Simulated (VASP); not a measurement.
InAs: single point with r2SCAN

**The experiment to reproduce.**

A printed reference work, data compilation reports, for a bulk crystal of InAs at 4.2 K: band gap 0.418 eV (direct).

InAs:

```
In As
1.0
     0.00000    3.05459    3.05459
     3.05459    0.00000    3.05459
     3.05459    3.05459    0.00000
In As
1 1
Cartesian
  0.0000 0.0000 0.0000
  1.5273 1.5273 1.5273
```

```json
{"Program": "VASP 6.6.1", "Task": "single point", "Functional": "r2SCAN", "Potentials or basis": "VASP PAW PBE potentials, release 64 (In_d, As)", "Cutoff": "550 eV", "k mesh": "8 × 8 × 8", "Occupations": "fermi-dirac, width 0.02 eV", "Spin": "no spin polarisation"}
```

The pressure is 0.0 GPa. The band gap on the k mesh is 0.08 eV.

Levels at points of the mesh, in eV from the valence-band top:
```
           k point  band 5  band 6  band 7  band 8  band 9  band 10  band 11  band 12  band 13  band 14
(0.00, 0.00, 0.00)  -14.66  -12.10    0.00    0.00    0.00     0.08     4.26     4.26     4.26     7.95
(0.50, 0.00, 0.00)  -14.65  -10.65   -5.72   -0.97   -0.97     1.25     5.03     5.03     7.24     9.50
(0.50, 0.50, 0.00)  -14.64  -10.12   -5.80   -2.29   -2.29     1.87     2.34     9.62     9.72     9.72
```

Run time: 110 s on 1 thread of Intel Xeon 8481C, with other jobs on the host, peak memory 0.23 GiB.

Measured gap of InAs: 0.418 eV (direct; 4.2 K; a printed reference work, data compilation). This calculation gives 0.08 eV (-0.34 eV). Spin-orbit coupling on As, In is left out. The value is that of r2SCAN, without temperature or zero-point motion.

Caveat: semilocal functionals underestimate gaps, and a narrow one can read as zero; the PAW data sets were made with another functional, which shifts forces and pressure a little; spin-orbit coupling is left out, which moves the levels of the heavy elements.
